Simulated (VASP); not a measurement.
## GaAs: band structure with LDA

Crystal: GaAs.

```
Ga As
1.0
     4.12036    0.00000    0.00000
     0.00000    5.82707    0.00000
     0.00000    0.00000    3.89612
Ga As
2 2
Cartesian
  0.0000 5.8084 3.8961
  2.0602 2.8949 1.9481
  0.0000 1.4754 1.9481
  2.0602 4.3889 0.0000
```

The cell was built by a generator and isn't the measured one.

```
Program                : VASP 6.6.1
Task                   : band structure
Functional             : LDA
Potentials or basis    : VASP PAW LDA potentials, release 64 (Ga_d, As)
Cutoff                 : 520 eV
k mesh                 : 7 × 5 × 8
Occupations            : gaussian, width 0.02 eV
Spin                   : no spin polarisation
Further INCAR settings : ALGO = Normal; EDIFF = 1e-06; NBANDS = 26
```

```
Pressure                : -3.6 GPa
Largest force           : 0.008 eV/Å
Band gap along the path : none (metal or under the smearing width)
```

Forces in eV/Å, atoms in the order of the input:
```
Ga   0.000 -0.008  0.000
Ga   0.000 -0.008  0.000
As   0.000  0.008  0.000
As   0.000  0.008  0.000
```

Stress tensor (GPa, compression positive):
```
-5.94  0.00  0.00
 0.00 -4.92  0.00
 0.00  0.00  0.09
```

Levels at the corners of the path, in eV from the Fermi level:
```
point  band 15  band 16  band 17  band 18  band 19  band 20  band 21  band 22
    Γ    -2.35    -0.43    -0.37    -0.16     0.04     0.96     1.85     3.11
    X    -3.52    -3.52    -1.46    -1.46     2.08     2.08     4.95     4.95
    X    -3.52    -3.52    -1.46    -1.46     2.08     2.08     4.95     4.95
    S    -2.86    -2.86    -2.85    -2.85     1.12     1.12     1.25     1.25
    S    -2.86    -2.86    -2.85    -2.85     1.12     1.12     1.25     1.25
    Y    -3.61    -3.61    -1.05    -1.05     2.82     2.82     5.19     5.19
    Y    -3.61    -3.61    -1.05    -1.05     2.82     2.82     5.19     5.19
    Γ    -2.35    -0.43    -0.37    -0.16     0.04     0.96     1.85     3.11
    Γ    -2.35    -0.43    -0.37    -0.16     0.04     0.96     1.85     3.11
    Z    -2.03    -2.03    -1.45    -1.45     1.73     1.73     2.91     2.91
    Z    -2.03    -2.03    -1.45    -1.45     1.73     1.73     2.91     2.91
    U    -1.49    -1.49    -1.40    -1.40     0.29     0.29     4.20     4.20
    U    -1.49    -1.49    -1.40    -1.40     0.29     0.29     4.20     4.20
    R    -3.63    -3.63    -3.44    -3.44     3.93     3.93     4.21     4.21
    R    -3.63    -3.63    -3.44    -3.44     3.93     3.93     4.21     4.21
    T    -1.39    -1.39    -0.99    -0.99     0.74     0.74     4.34     4.34
    T    -1.39    -1.39    -0.99    -0.99     0.74     0.74     4.34     4.34
    Z    -2.03    -2.03    -1.45    -1.45     1.73     1.73     2.91     2.91
    Y    -3.61    -3.61    -1.05    -1.05     2.82     2.82     5.19     5.19
    T    -1.39    -1.39    -0.99    -0.99     0.74     0.74     4.34     4.34
    U    -1.49    -1.49    -1.40    -1.40     0.29     0.29     4.20     4.20
    X    -3.52    -3.52    -1.46    -1.46     2.08     2.08     4.95     4.95
    S    -2.86    -2.86    -2.85    -2.85     1.12     1.12     1.25     1.25
    R    -3.63    -3.63    -3.44    -3.44     3.93     3.93     4.21     4.21
```

Wall time 3.4 min on 1 thread of AMD EPYC 9R45 96-Core Processor (Zen 5), on a shared host, peak memory 0.3 GiB.
